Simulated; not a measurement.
AlRu:

```
Al Ru
1.0
     2.85071    0.00000    0.00000
     0.00000    2.85071    0.00000
     0.00000    0.00000    3.86603
Al Ru
1 1
Direct
  0.50000 0.50000 0.50000
  0.00000 0.00000 0.00000
```

The cell was built by a generator and needn't be a form met in nature.

| Property | Result |
| --- | --- |
| Program | unnamed code |
| Task | relaxation of cell and atoms |
| Functional | PBE0 |
| Potentials or basis | built-in PAW |
| Cutoff | 420 eV (not typed: the program's choice for these potentials) |
| k mesh | 5 × 5 × 4 |
| Occupations | fermi-dirac, width 0.05 eV |
| Spin | no spin polarisation |

At the start: volume 15.71 Å³/atom.

Problem. Where does the relaxation end?

Solution. It ends after 9 steps and the volume is 13.11 Å³/atom (-16.5 %); space group Pm-3m (No. 221, to 0.05 Å).

Step by step:
```
step  energy change (eV)  largest force (eV/Å)  volume (Å³)
   1              0.0000                0.0000        31.42
   2             -0.3577                0.0000        28.28
   3             -0.6210                0.0000        26.85
   4             -1.0031                0.0000        26.62
   5             -1.2234                0.0000        26.01
   6             -1.2863                0.0000        26.06
   7             -1.2886                0.0000        26.25
   8             -1.2887                0.0000        26.23
   9             -1.2878                0.0000        26.23
```

Final structure:
```
Al Ru
1.0
     2.96598    0.00000    0.00000
     0.00000    2.96598    0.00000
     0.00000    0.00000    2.98149
Al Ru
1 1
Direct
  0.50000 0.50000 0.50000
  0.00000 0.00000 0.00000
```

Caveat: the k mesh is coarse (spacing up to 0.44 Å⁻¹), so the values aren't converged, least of all with exact exchange; the volume moved by over 15 %; the plane-wave basis is chosen anew once the cell has moved, so the energies of steps on either side of that aren't comparable; the PAW data sets come from PBE, with cores solved anew for the run's functional, which leaves a small shift of forces and pressure.

The PBE0 cell relaxation behind this (2 atoms in its input) took 67 s on one NVIDIA H100 GPU, with 2 threads of AMD EPYC 7R13 (Zen 3). The host was shared, and the program was a development build.
